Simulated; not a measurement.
These are results of DFT PBE, scalar-relativistic, plane waves, PAW, not measurements. All cells share a 420 eV cutoff and Γ-centred k meshes spaced at most about 0.3 Å⁻¹ (about 0.25 or finer for metals, 2π included). Collinear spin in cells that started with moments and kept them past the coarse steps, no spin elsewhere.

All energies are static (0 K, no zero-point motion).

Two relaxed structures of Sn₃Ru:

A. (site moments Ru 0.7 μB)

```yaml
crystal:
  lattice:
    - [5.16020, 0.00000, 0.00000]
    - [0.00000, 5.16020, 0.00000]
    - [0.00000, 0.00000, 5.16020]
  atoms:
    - { symbol: Sn, position: [0.00000, 0.50000, 0.50000] }
    - { symbol: Sn, position: [0.50000, 0.00000, 0.50000] }
    - { symbol: Sn, position: [0.50000, 0.50000, 0.00000] }
    - { symbol: Ru, position: [0.50000, 0.50000, 0.50000] }
```

B. (site moments under 0.1 μB)

```yaml
crystal:
  lattice:
    - [4.86868, 0.00000, 0.00000]
    - [0.00000, 4.86868, 0.00000]
    - [0.00000, 0.00000, 3.70841]
  atoms:
    - { symbol: Sn, position: [0.00000, 0.50000, 0.00000] }
    - { symbol: Sn, position: [0.50000, 0.00000, 0.00000] }
    - { symbol: Sn, position: [0.00000, 0.00000, 0.50000] }
    - { symbol: Ru, position: [0.50000, 0.50000, 0.50000] }
```

Question: Which is lower in energy, and by how much?

Answer: A is lower, by 116 meV/atom. A has the ReO3 type, space group Pm-3m (No. 221), 34.4 Å³/atom and no gap on its mesh; B has Sn and Ru ordered on bcc sites, space group P4/mmm (No. 123), 22.0 Å³/atom and no gap. Counting all near atoms (those within 1.25 times the shortest distance at each site; a plus sign parts nearer from farther groups), A has Sn 2, Ru 6 and B has Sn 8+6, Ru 8+6. Their magnetic states differ too, which can make part of the margin. The lower one is the more open, so pressure narrows the difference. Even the lower one lies +0.32 eV/atom against the reference forms of the elements (uncorrected), so neither is stable at this level. In A, Sn is surrounded by 2 Ru at 2.58 Å; Ru is surrounded by 6 Sn at 2.58 Å. In B, Sn on a site of symmetry mmm is surrounded by 4 Ru at 3.06 Å, 4 Sn at 3.06 Å, 4 Sn at 3.44 Å and 2 Sn at 3.71 Å; around Sn on a site of symmetry 4/mmm lie 8 Sn at 3.06 Å, 4 Ru at 3.44 Å and 2 Sn at 3.71 Å; Ru is surrounded by 8 Sn at 3.06 Å, 4 Sn at 3.44 Å and 2 Ru at 3.71 Å. Both come from invented guesses.

Another magnetic order may lie lower. Cells relaxed within their symmetry can be saddle points.

Run times: of two of the runs behind this (PBE cell relaxation; inputs of 4 atoms), the shorter took 3 min of wall time and the longer 8.9 min, on one thread of Arm Neoverse V2. Launch command: `dft run input.yaml --threads 1 --pin off --max-ram 2560MiB --backend cpu --events-out ev --progress --plain --runs-dir out`. The hosts were shared with other jobs. The program was a development build.
